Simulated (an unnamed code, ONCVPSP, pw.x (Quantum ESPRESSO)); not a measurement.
**Ta (Z = 73): does the ONCV potential hold in the solid?**

ONCVPSP 4.0.1.1 (patched build) input, shortened (lines: element, Z, core and valence counts, functional; n l f; lmax; l rc ep ncon nbas qcut; lloc lpopt rc5 dvloc0; l nproj debl; icmod fcfact rcfact), PBE, scalar-relativistic:

```
  Ta 73.00   10    4        4      upf
    1    0    2.00
    2    0    2.00
    2    1    6.00
    3    0    2.00
    3    1    6.00
    3    2   10.00
    4    0    2.00
    4    1    6.00
    4    2   10.00
    4    3   14.00
    5    0    2.00
    5    1    6.00
    5    2    3.00
    6    0    2.00
    2
    0    1.75    0.00    3    7    6.40
    1    1.75    0.00    4    8    7.10
    2    1.75    0.00    5    9    9.30
    2    5    1.75    0.00
    0    2    2.00
    1    2    3.80
    2    0    2.90
    3    4.00    1.00
```

Atomic tests: cutoffs needed: 16 Ha and 28 Ha (the cutoffs (Ha) at which the residual kinetic energy of the hardest occupied pseudo-wave falls to 1 and 0.1 mHa per electron); ghost test: no bound ghost flagged; no localised positive-energy state flagged; largest excitation error: +6.0 meV (all-electron minus pseudo) for 5s2 5p6 5d2 6s0, out of 4 test configurations.

Crystal test: fcc Ta in pw.x 7.5, no spin, 13³ k-points, Fermi–Dirac smearing 0.01 Ry, cutoffs 65/260 Ry. The reference is all-electron LAPW (unnamed code) with the same functional, mesh and smearing; V0 and B0 come from Birch–Murnaghan fits to the pressures at five volumes. Errors are pseudo minus all-electron; Δ is the rms difference of the E(V) curves that follow from these fits, minima aligned, over ±6 % about the mean V0. Mesh and smearing are coarse, so the numbers serve the comparison and aren't converged zero-temperature values; the lattice is a test structure that the element need not adopt.

| V (Å³/atom) | P all-electron (GPa) | P pseudo (GPa) |
| --- | --- | --- |
| 17.984 | 9.60 | 7.63 |
| 18.458 | 4.06 | 2.27 |
| 18.931 | -0.85 | -2.50 |
| 19.404 | -5.22 | -6.73 |
| 19.878 | -9.10 | -10.49 |

All-electron: a0 = 4.224 Å (V0 = 18.84 Å³/atom), B0 = 188.4 GPa.

Pseudopotential: mean pressure error (GPa): -1.66; a0 (Å): 4.212; a0 error (%): -0.30; B0 error (%): +0.2; Δ (meV/atom): 7.0.

At the middle volume, how do free energy and pressure move when the wave cutoff is lowered (ecutrho kept at four times it)?

```
cutoff (Ry)  shift of F (meV/atom)  shift of P (GPa)
         29                 +420.3            -10.41
         39                  +73.7             -2.88
         52                   +8.6             -0.25
```

The run at the middle volume (84 k-points, 6 iterations) took about 22 s on one core of a shared host (Neoverse-N1, 64 threads, 124 GiB, load 50).
